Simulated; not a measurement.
**WS2 sheet: levels of theory**

Aim: for WS2 sheet, compare levels of theory; the runs are relaxing the atoms and single point.

Method: DFT PBEsol, scalar-relativistic, plane waves, PAW, and further levels as typed in the inputs.

## (1) Starting point

It takes space group P-6m2 (No. 187, hexagonal). The conventional cell has a = 3.153 Å, b = 3.153 Å, c = 21.142 Å, α = 90.00°, β = 90.00°, γ = 120.00°. S (site symmetry 3m) is surrounded by 3 W at 2.40 Å. W (site symmetry -6m2) is surrounded by 6 S at 2.40 Å.

As a file:

```xyz
3
Lattice="3.1530 0.0000 0.0000 -1.5765 2.7306 0.0000 0.0000 0.0000 21.1420" Properties=species:S:1:pos:R:3 pbc="T T T"
S     1.5765    0.9102    9.0000
W     0.0000    1.8204   10.5710
S     1.5765    0.9102   12.1420
```

## (2) Relaxing the atoms: WS2 sheet, no spin

input.yaml reads:

```yaml
crystal:
  lattice:
    - [3.153, 0.0, 0.0]
    - [-1.5765, 2.7305780981, 0.0]
    - [0.0, 0.0, 21.142]
  atoms:
    - { symbol: S, position: [0.6666666667, 0.3333333333, 0.4256929335] }
    - { symbol: W, position: [0.3333333333, 0.6666666667, 0.5] }
    - { symbol: S, position: [0.6666666667, 0.3333333333, 0.5743070665] }
  periodic: [true, true, false]
scf:
  occupations: { method: gaussian, width: 0.02 }
  n_extra_bands: 6
output:
  forces: true
  stress: false
  write_density: true
  write_potential: true
  elf: true
  volumetric_format: npy
kpoints:
  mp_grid: { grid: [12, 12, 1] }
hamiltonian:
  xc: pbesol
relax:
  f_tol: 0.002
  max_steps: 100
```

Run with:

```bash
> dft run input.yaml --threads 8 --pin off --max-ram 24576MiB --backend cpu --events-out ev --progress --plain --runs-dir out
```

Standard output (excerpt; [...] marks lines left out):

```text
Warning: crystal.periodic: the lattice vector that does not repeat stood 0.000° off the slab's normal, 21.142 Å along it as the deck builds it. The run solves the slab on a vector along the normal, 30.084 Å long, with every atom where it was (on the deck's vector they left 18.00 Å outside [...]
Warning: RAYON_NUM_THREADS=8 ignored (pool sized by the plan → 8); use --threads N
[...]
scf.n_extra_bands = 6 over 13 filled bands (N_el = 26.0): the run solves 19 bands
[...]
Pseudopotentials: kind: paw
Pseudopotential: S, paw, valence charge 6, recommended cutoff 420 eV (normal), S.paw
Pseudopotential: W, paw, valence charge 14, recommended cutoff 420 eV (normal), W.paw
Functional definition: PBEsol
[...]
Crystal: 3 atoms, lattice volume = 259.009 Å³
Basis set: ecut = 420 eV, 4985 PW (Γ), exchange–correlation on 48×48×432 points (8 copies of the dense FFT grid, shifted against one another)
Bands: 19, of which v1, the nominal top of the filled ones, is band 13 counted from 1 (12 counted from 0)
Symmetry: 12 space group operations
Space group: P-6m2 (ITA 187), of the structure as read, at distance tolerance 6.4e-5 Å
k-points: 19 of 144 (time reversal used)
[...]
SCF iter   1: F=—  HF=-12029.061325 eV  |F-HF|=—  |Δ(HF+E_count)|=         —  Δρ=4.33e-3  dr2=1.15e-1  ethr=1.77e-3  ⟨swp⟩=18.2  Hψ=3989  notcnv=0
[...]
relax step   1: F+E_penalty+E_count = -12029.05315512 eV  Δ(F+E_penalty+E_count) = +0.000e0 eV  max|allowed force component| = 1.380e-1 eV/Å  Δτ_max = 0.0000 Å  (9 SCF iters, accepted)
[...]
relax step   3: F+E_penalty+E_count = -12029.05410121 eV  Δ(F+E_penalty+E_count) = -2.575e-4 eV  max|allowed force component| = 1.955e-4 eV/Å  Δτ_max = 0.0035 Å  (5 SCF iters, dr2 threshold 3.30e-7 eV, accepted)
[...]
relax step   4: F+E_penalty+E_count = -12029.05410123 eV  Δ(F+E_penalty+E_count) = -1.667e-8 eV  max|allowed force component| = 1.689e-4 eV/Å  Δτ_max = 0.0000 Å  (4 SCF iters, accepted)
NSCF: frozen V_eff on 19 k-points
[...]
SCF converged after 4 iterations
Free energy (F): -12029.054101 eV
[...]
E sigma→0 (E₀):  -12029.054101 eV
Fermi energy:    -4.799332 eV
[...]
--- Forces (eV/Å), atoms counted from 1 ---
  atom   1  S      0.00000000    -0.00000000    -0.00016886
  atom   2  W      0.00000000    -0.00000000    -0.00000000
  atom   3  S     -0.00000000    -0.00000000     0.00016886
[...]
--- Band table (eV; the first three rows and the last of 19) ---
  k-point 0: bands = ["-79.5997", "-43.9087", "-43.7195", "-43.7195", "-20.6225", "-18.9186", "-12.2188", "-8.6195", "-8.6195", "-7.9008", "-7.3380", "-7.3380", "-5.8436", "-2.7765", "-2.7765", "-2.5905", "-2.5905", "-0.6371", "-0.2988"]
[...]
--- Relaxed structure (4 steps of the walk, 4 accepted, 0 SCFs on fresh bases) ---
  F+E_penalty+E_count = -12029.05410123 eV   max|allowed force component| = 1.689e-4 eV/Å
  cell:  # Å, volume = 259.0086 Å³
    - [3.1529999999813314, 0.0, 0.0]
    - [-1.5764999999906657, 2.7305780981161676, 0.0]
    - [0.0, 0.0, 30.083999999772]
  atoms:
    - { symbol: S, position: [0.666666666666667, 0.33333333333333337, 0.2993897616964449] }
    - { symbol: W, position: [0.33333333333333337, 0.6666666666666667, 0.3513827948437747] }
    - { symbol: S, position: [0.666666666666667, 0.33333333333333337, 0.40337582799110466] }
```

Wall time 4.8 s (8 threads of Arm Neoverse V2, shared host); peak memory 0.67 GiB.

The steps of the relaxation:

| step | energy from step 1 (eV/cell) | largest force component (eV/Å) |
| --- | --- | --- |
| 1 | 0.0000 | 0.1380 |
| 2 | -0.0007 | 0.0726 |
| 3 | -0.0009 | 0.0002 |
| 4 | -0.0009 | 0.0002 |

Step 1 is the start.

Density in a lattice plane of the grid's cell (edges 3.15 and 30.08 Å, at 0.333 of the third edge), which holds S.

Ten even steps from ' ' (0.00 e/Å³) to '@' (1.12 e/Å³):
```
            
            
            
            
            
            
            
            
            
            
        ..  
==..==@@::@@
==@@++::::::
--..==@@..@@
            
            
            
            
            
            
```
Columns run along the first of these edges and rows up along the second, over one cell in 6 and 20 even steps from the bottom left corner. Atoms in the plane (fractional): S at (0.67, 0.30), S at (0.67, 0.40).

ELF in the same plane.

Values, 12 rows by 6 columns:
```
0.00 0.00 0.00 0.00 0.00 0.00
0.00 0.00 0.00 0.00 0.00 0.00
0.00 0.00 0.00 0.00 0.00 0.00
0.00 0.00 0.00 0.00 0.00 0.00
0.00 0.00 0.00 0.00 0.00 0.00
0.00 0.00 0.00 0.02 0.03 0.02
0.68 0.12 0.66 0.85 0.68 0.84
0.24 0.18 0.26 0.55 0.58 0.55
0.21 0.01 0.22 0.75 0.85 0.74
0.00 0.00 0.00 0.00 0.00 0.00
0.00 0.00 0.00 0.00 0.00 0.00
0.00 0.00 0.00 0.00 0.00 0.00
```
Columns run along the first of these edges and rows up along the second, over one cell in 6 and 12 even steps from the bottom left corner. Atoms in the plane (fractional): S at (0.67, 0.30), S at (0.67, 0.40).

Both are smooth fields of the valence electrons: close to the nuclei they are not physical.

The highest ELF values outside the cores: 0.95 beside S, off the lines to its neighbours, 0.8 Å from S; 0.86 on the S–W line, 0.8 Å from S; 0.86 in the shell around S, 0.8 Å from S.

## (3) Single point: LDA with spin-orbit coupling

It takes the final geometry of step 2.

input.yaml reads:

```yaml
crystal:
  lattice:
    - [3.153, 0.0, 0.0]
    - [-1.5765, 2.7305780981, 0.0]
    - [0.0, 0.0, 30.0839999998]
  atoms:
    - { symbol: S, position: [0.6666666667, 0.3333333333, 0.2993897617] }
    - { symbol: W, position: [0.3333333333, 0.6666666667, 0.3513827948] }
    - { symbol: S, position: [0.6666666667, 0.3333333333, 0.403375828] }
  periodic: [true, true, false]
scf:
  occupations: { method: gaussian, width: 0.01 }
  n_extra_bands: 8
output:
  eigenvalues: true
  eigenstates:
    kpoints:
      - [0.0, 0.0, 0.0]
      - [0.016667, 0.016667, 0.0]
      - [0.033333, 0.033333, 0.0]
      - [0.05, 0.05, 0.0]
      - [0.066667, 0.066667, 0.0]
      - [0.1, 0.1, 0.0]
      - [0.133333, 0.133333, 0.0]
      - [0.166667, 0.166667, 0.0]
      - [0.2, 0.2, 0.0]
      - [0.233333, 0.233333, 0.0]
      - [0.25, 0.25, 0.0]
      - [0.266667, 0.266667, 0.0]
      - [0.283333, 0.283333, 0.0]
      - [0.3, 0.3, 0.0]
      - [0.316667, 0.316667, 0.0]
      - [0.333333, 0.333333, 0.0]
      - [0.35, 0.35, 0.0]
      - [0.366667, 0.366667, 0.0]
      - [0.383333, 0.383333, 0.0]
      - [0.4, 0.4, 0.0]
      - [0.025, 0.0, 0.0]
      - [0.05, 0.0, 0.0]
      - [0.075, 0.0, 0.0]
      - [0.1, 0.0, 0.0]
      - [0.5, 0.0, 0.0]
    top_band: c8
    e_range: [-2.5, 3]
kpoints:
  mp_grid: { grid: [12, 12, 1] }
hamiltonian:
  xc: lda
  pseudopotentials: { kind: paw_fr }
magnetization:
  noncollinear: true
  spin_orbit: true
```

Run with:

```bash
> dft run input.yaml --threads 8 --pin off --max-ram 24576MiB --backend cpu --events-out ev --progress --plain --runs-dir out
```

Standard output (excerpt; [...] marks lines left out):

```text
Warning: RAYON_NUM_THREADS=8 ignored (pool sized by the plan → 8); use --threads N
scf.n_extra_bands = 8 over 26 filled bands (N_el = 26.0): the run solves 34 bands
[...]
Pseudopotentials: kind: paw_fr
Pseudopotential: S, paw_fr, valence charge 6, recommended cutoff 420 eV (normal), S.paw#standard-fr
Pseudopotential: W, paw_fr, valence charge 14, recommended cutoff 420 eV (normal), W.paw#standard-fr
Functional definition: SPW92
[...]
non-collinear run that drives no moment, with spin-orbit: no starting moment large enough to seed its density (crystal.atoms[].spin), no starting occupations that ask for one, no magnetisation constraint and no magnetic field, so the semilocal B_xc is pinned to zero
Crystal: 3 atoms, lattice volume = 259.009 Å³
Basis set: ecut = 420 eV, 4985 PW (Γ)
Bands: 34, of which v1, the nominal top of the filled ones, is band 26 counted from 1 (25 counted from 0)
[...]
SCF iter   1: F=—  HF=-11895.640148 eV  |F-HF|=—  |Δ(HF+E_count)|=         —  Δρ=2.00e-2  dr2=1.24e0  dr2_m=0.00e0 (ungated)  ethr=3.10e-3  |M|=0.00e0 ∫|m|=0.00e0 μB  |m|>n=0.0e0 m-floor=0.0e0 τ_xc=0.0e0  β_m=0.30  ⟨swp⟩=18.3  Hψ=6019  notcnv=0
[...]
SCF iter   9: F=-11895.200756 eV  HF=-11895.200756 eV  |F-HF|=2.98e-9  |Δ(HF+E_count)|=   1.78e-7  Δρ=1.95e-6  dr2=6.12e-9  dr2_m=0.00e0 (ungated)  ethr=3.85e-10  |M|=0.00e0 ∫|m|=0.00e0 μB  |m|>n=0.0e0 m-floor=0.0e0 τ_xc=0.0e0  ⟨swp⟩=17.2  Hψ=3569  notcnv=0
[...]
NSCF: frozen V_eff on 25 k-points
SCF converged after 9 iterations
Magnetization: |M| = 0.0000 μB,  M = (+0.0000, +0.0000, +0.0000) μB
Absolute magnetization: 0.0000 μB (∫|m|)
  site 0: m = (+0.0000, +0.0000, +0.0000) μB, |m| = 0.0000 μB  (R = 0.99 Å)
  site 1: m = (+0.0000, +0.0000, +0.0000) μB, |m| = 0.0000 μB  (R = 0.99 Å)
  site 2: m = (+0.0000, +0.0000, +0.0000) μB, |m| = 0.0000 μB  (R = 0.99 Å)
Free energy (F): -11895.200756 eV
[...]
E sigma→0 (E₀):  -11895.200756 eV
Fermi energy:    -4.921743 eV
[...]
--- Band table (eV; the first three rows and the last of 19) ---
[...]
```

Run time: 20 s. Hardware: 8 threads of Arm Neoverse V2, shared host; peak memory 1.6 GiB.

## (4) Single point: PBEsol with spin-orbit coupling

It takes the final geometry of step 2.

Changes to input.yaml since step 3:

```diff
@@ -47,3 +47,3 @@
 hamiltonian:
-  xc: lda
+  xc: pbesol
   pseudopotentials: { kind: paw_fr }
```

Run with:

```bash
> dft run input.yaml --threads 8 --pin off --max-ram 24576MiB --backend cpu --events-out ev --progress --plain --runs-dir out
```

Standard output (excerpt; [...] marks lines left out):

```text
Warning: RAYON_NUM_THREADS=8 ignored (pool sized by the plan → 8); use --threads N
scf.n_extra_bands = 8 over 26 filled bands (N_el = 26.0): the run solves 34 bands
[...]
Pseudopotentials: kind: paw_fr
Pseudopotential: S, paw_fr, valence charge 6, recommended cutoff 420 eV (normal), S.paw#standard-fr
Pseudopotential: W, paw_fr, valence charge 14, recommended cutoff 420 eV (normal), W.paw#standard-fr
Functional definition: PBEsol
[...]
non-collinear run that drives no moment, with spin-orbit: no starting moment large enough to seed its density (crystal.atoms[].spin), no starting occupations that ask for one, no magnetisation constraint and no magnetic field, so the semilocal B_xc is pinned to zero
Crystal: 3 atoms, lattice volume = 259.009 Å³
Basis set: ecut = 420 eV, 4985 PW (Γ)
Bands: 34, of which v1, the nominal top of the filled ones, is band 26 counted from 1 (25 counted from 0)
[...]
SCF iter   1: F=—  HF=-12053.586832 eV  |F-HF|=—  |Δ(HF+E_count)|=         —  Δρ=2.03e-2  dr2=1.23e0  dr2_m=0.00e0 (ungated)  ethr=3.10e-3  |M|=0.00e0 ∫|m|=0.00e0 μB  |m|>n=0.0e0 m-floor=0.0e0 τ_xc=0.0e0  β_m=0.30  ⟨swp⟩=18.7  Hψ=6113  notcnv=0
[...]
SCF iter   9: F=-12053.171908 eV  HF=-12053.171908 eV  |F-HF|=5.01e-9  |Δ(HF+E_count)|=   8.07e-8  Δρ=1.56e-6  dr2=7.27e-9  dr2_m=0.00e0 (ungated)  ethr=3.85e-10  |M|=0.00e0 ∫|m|=0.00e0 μB  |m|>n=0.0e0 m-floor=0.0e0 τ_xc=0.0e0  ⟨swp⟩=17.1  Hψ=3314  notcnv=0
[...]
NSCF: frozen V_eff on 25 k-points
SCF converged after 9 iterations
Magnetization: |M| = 0.0000 μB,  M = (+0.0000, +0.0000, +0.0000) μB
Absolute magnetization: 0.0000 μB (∫|m|)
  site 0: m = (+0.0000, +0.0000, +0.0000) μB, |m| = 0.0000 μB  (R = 0.99 Å)
  site 1: m = (+0.0000, +0.0000, +0.0000) μB, |m| = 0.0000 μB  (R = 0.99 Å)
  site 2: m = (+0.0000, +0.0000, +0.0000) μB, |m| = 0.0000 μB  (R = 0.99 Å)
Free energy (F): -12053.171908 eV
[...]
E sigma→0 (E₀):  -12053.171908 eV
Fermi energy:    -4.708048 eV
[...]
--- Band table (eV; the first three rows and the last of 19) ---
[...]
```

Wall time 20 s (8 threads of Arm Neoverse V2, shared host); peak memory 1.7 GiB.

(Continued in part 2 of 2.)
